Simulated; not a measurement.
# YSi: what a guessed cell relaxes into

Aim: relax a trial structure of YSi and see where it ends, then test the end with a random kick.

Method: DFT PBE, scalar-relativistic, plane waves, PAW.

### 1 Starting point

It takes space group P3m1 (No. 156, trigonal). The conventional cell has a = 3.137 Å, b = 3.137 Å, c = 8.766 Å, α = 90.00°, β = 90.00°, γ = 120.00°. Around Y (site symmetry 3m) lie 3 Si at 2.76 Å and 6 Y at 3.14 Å. Si (site symmetry 3m) is surrounded by 3 Si at 2.50 Å and 3 Y at 2.76 Å.

Coordinates:

```
CELL_PARAMETERS angstrom
3.13712 0.00000 0.00000
-1.56856 2.71682 0.00000
0.00000 0.00000 8.76611
ATOMIC_POSITIONS crystal
Y 0.00000 0.00000 0.00000
Y 0.66667 0.33333 0.67054
Si 0.33333 0.66667 0.23685
Si 0.00000 0.00000 0.43368
```

Recipe of the guess: close-packed layers stacked ABAC|A (P3m1, No. 156). Lengths come from tabulated atomic sizes and are only a guess.

### 2 A first look at the guess

Input file input.yaml:

```yaml
crystal:
  lattice:
    - [3.13711728, 0.0, 0.0]
    - [-1.56855864, 2.71682326, 0.0]
    - [0.0, 0.0, 8.76610689]
  atoms:
    - { symbol: "Y", position: [0.0, 0.0, 0.0] }
    - { symbol: "Y", position: [0.66666667, 0.33333333, 0.6705369] }
    - { symbol: Si, position: [0.33333333, 0.66666667, 0.23685449] }
    - { symbol: Si, position: [0.0, 0.0, 0.4336824] }
basis:
  ecutwfc: 420
kpoints:
  mp_grid: { grid: [6, 6, 2] }
hamiltonian:
  xc: pbe
scf:
  occupations: { method: gaussian, width: 0.1 }
  lower_state_search: "off"
output:
  forces: true
  stress: true
  eigenvalues: true
```

Launch:

```sh
$ dft run input.yaml --threads 1 --pin off --max-ram 2560MiB --backend cpu --events-out ev --progress --plain --runs-dir out
```

Further runs follow: a loose first relaxation; final relaxation; reference for the kick test; random kick, then relaxation.

Q: Predict the outcome of this session. Wanted: conventional cell; volume; energy over the elements; gap on the mesh.

**Answer**, as computed:

```
                              quantity                                                                       value
symmetry at the end (tolerance 0.05 Å)                                                  space group P3m1 (No. 156)
                     conventional cell  a = 3.793 Å, b = 3.793 Å, c = 7.878 Å, α = 90.00°, β = 90.00°, γ = 120.00°
                                volume                                                               24.54 Å³/atom
              energy over the elements                                                               -0.28 eV/atom
                       gap on the mesh                                                                none (metal)
```

The space group P3m1 (No. 156) is kept, and the volume per atom grows by 31.4 % from the first guess. A negative formation energy is needed for stability but isn't enough; other structures and compounds were not set against it here. It survived the kick, though modes of other wave vectors, which need another repeat, weren't probed.

Wall-clock times with 4 to 8 atoms in the input, where recorded: PBE single point (2 runs), 4.4 to 14 s each; PBE cell relaxation (3 runs), 44 s to 3.5 min each. They ran on one thread of Intel Xeon at 2.5 GHz (Skylake/Cascade Lake). The times give a sense of scale, and aren't a controlled comparison. The hosts were shared with other jobs. The program was a development build.
